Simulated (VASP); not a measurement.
# SnO₂: transport in the constant relaxation-time approximation, 8 variants

SnO₂, P4_2/mnm (no. 136), 6 atoms in the cell.

| Functional | Variation | Dense mesh (KPOINTS_ELPH) | Electron mobility at 300 K (cm^2/(V s)) | Hole mobility at 300 K (cm^2/(V s)) | Electrons less holes for that mobility (10^18 cm^-3) | Holes less electrons for that mobility (10^18 cm^-3) | Seebeck coefficient under electron doping at 300 K (uV/K) |
|---|---|---|---|---|---|---|---|
| PBE | as recommended | 17 × 17 × 25 | 132 | 15 | 1.00 | 1.00 | -260 |
| PBEsol | as recommended | 17 × 17 × 25 | 135 | 15 | 1.00 | 1.00 | -256 |
| LDA | as recommended | 17 × 17 × 25 | 133 | 15 | 1.00 | 1.00 | -258 |
| r2SCAN | as recommended | 17 × 17 × 25 | 119 | 14 | 1.00 | 1.00 | -273 |
| PBE | range of temperatures, another relaxation time | 17 × 17 × 25 | 1315 | 146 | 1.00 | 1.00 | -260 |
| PBE | linear energy grid | 17 × 17 × 25 | 132 | 15 | 1.00 | 1.00 | -260 |
| PBE | band velocities written | 6 × 6 × 8 | 74 | 18 | 1.00 | 1.00 | -148 |
| PBE | carriers typed another way | 17 × 17 × 25 | 109 | 14 | 13.98 | 13.98 | -87 |

Limits: Conductivity, mobility and heat conductivity scale with the typed relaxation time, here the same at all temperatures, so the change of scattering with temperature is missing; runs without spin-orbit coupling miss its shifts and splittings of the bands, which are large with heavy elements; convergence in the dense mesh isn't shown: a finer one can change the values by tens of percent, and electrons in a sharp valley severalfold.

## Input of the first row

INCAR:
```
SYSTEM = SnO2
PREC = Accurate
ENCUT = 520
EDIFF = 1E-8
LREAL = .False.
LASPH = .True.
LWAVE = .False.
LCHARG = .False.
ALGO = Normal
NELM = 100
ISMEAR = 0
SIGMA = 0.01
EFERMI = MIDGAP
GGA = PE
ELPH_MODE = TRANSPORT
ELPH_SCATTERING_APPROX = CRTA
TRANSPORT_RELAXATION_TIME = 1E-14
ELPH_ISMEAR = -24
ELPH_SELFEN_TEMPS = 150 300 450 600
ELPH_SELFEN_CARRIER_DEN = -1e19 -1e18 -1e16 1e16 1e18 1e19
TRANSPORT_NEDOS = 2001
ELPH_FERMI_NEDOS = 2001
KPAR = 4
```

KPOINTS:
```
k-points
0
Gamma
  4 4 6
```

KPOINTS_ELPH:
```
Automatic mesh
0
Gamma
  17 17 25
  0 0 0
```

POSCAR:
```
SnO2
1.0
    4.7380000000      0.0000000000      0.0000000000
    0.0000000000      4.7380000000      0.0000000000
    0.0000000000      0.0000000000      3.1865000000
Sn O
2 4
Direct
    0.5000000000      0.5000000000      0.5000000000
    0.0000000000      0.0000000000      0.0000000000
    0.8071000000      0.1929000000      0.5000000000
    0.6929000000      0.6929000000      0.0000000000
    0.1929000000      0.8071000000      0.5000000000
    0.3071000000      0.3071000000      0.0000000000
```

Commands:
```
cat potpaw_PBE.64/Sn_d/POTCAR potpaw_PBE.64/O/POTCAR > POTCAR
mpirun -np 4 vasp_std > vasp.out
```

Changes of the last row against the first:
```
- ELPH_SELFEN_CARRIER_DEN = -1e19 -1e18 -1e16 1e16 1e18 1e19
+ ELPH_SELFEN_CARRIER_PER_CELL = -0.05 -0.01 -0.001 0.001 0.01 0.05
```

VASP 6.6.1 took 103 s on 4 cores (Intel Xeon 6975P-C (Granite Rapids)), a shared host.
